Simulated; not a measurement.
Computed with DFT PBE, scalar-relativistic, plane waves, PAW. All cells share a 420 eV cutoff and Γ-centred k meshes spaced about 0.3 Å⁻¹ or finer (0.25 for metals, 2π included). No spin polarisation in the final relaxations.

Temperature and zero-point effects are left out. All come from trial cells, and lower structures may exist.

Question: Which of these relaxed structures of Al6O is the lowest in energy?
A.

```cif
data_structure
_symmetry_space_group_name_H-M 'P-3m1'
_symmetry_Int_Tables_number 164
_cell_length_a 2.8544
_cell_length_b 2.8544
_cell_length_c 14.4149
_cell_angle_alpha 90.000
_cell_angle_beta 90.000
_cell_angle_gamma 120.000
_cell_volume 101.71
loop_
_atom_site_label
_atom_site_type_symbol
_atom_site_symmetry_multiplicity
_atom_site_Wyckoff_symbol
_atom_site_fract_x
_atom_site_fract_y
_atom_site_fract_z
_atom_site_occupancy
Al1 Al 2 d 0.66667 0.33333 0.41928 1
Al2 Al 2 d 0.66667 0.33333 0.90001 1
Al3 Al 2 c 0.00000 0.00000 0.26014 1
O1 O 1 a 0.00000 0.00000 0.00000 1
```

B.

```cif
data_structure
_symmetry_space_group_name_H-M 'P3m1'
_symmetry_Int_Tables_number 156
_cell_length_a 2.8864
_cell_length_b 2.8864
_cell_length_c 14.4880
_cell_angle_alpha 90.000
_cell_angle_beta 90.000
_cell_angle_gamma 120.000
_cell_volume 104.53
loop_
_atom_site_label
_atom_site_type_symbol
_atom_site_symmetry_multiplicity
_atom_site_Wyckoff_symbol
_atom_site_fract_x
_atom_site_fract_y
_atom_site_fract_z
_atom_site_occupancy
Al1 Al 1 b 0.33333 0.66667 0.06946 1
Al2 Al 1 a 0.00000 0.00000 0.86179 1
Al3 Al 1 c 0.66667 0.33333 0.69921 1
Al4 Al 1 a 0.00000 0.00000 0.38155 1
Al5 Al 1 b 0.33333 0.66667 0.54079 1
Al6 Al 1 c 0.66667 0.33333 0.22409 1
O1 O 1 a 0.00000 0.00000 0.00410 1
```

Answer: B. It has space group P3m1 (No. 156); the next, A, with space group P-3m1 (No. 164), lies 172 meV/atom higher. Counting Al atoms around O (those within 1.25 times the shortest such distance or 1.15 times the sum of covalent radii), the lowest has O 4 and the next has O 6.

With atoms moved at random, P3m1 came back. Without a clear test, and held by symmetry: P-3m1.

Some types were kept out of the candidates beforehand, so the set may lack a known form.

Time and hardware: 4 of the runs behind this (PBE cell relaxation; inputs of 7 atoms) needed 7.6 to 29 s of wall time each, on one thread of Intel Xeon 6975P-C (Granite Rapids). Launch command: `dft run input.yaml --threads 1 --pin off --max-ram 2560MiB --backend cpu --events-out ev --progress --plain --runs-dir out`. The hosts were shared, so the times are rough. The program was a development build.
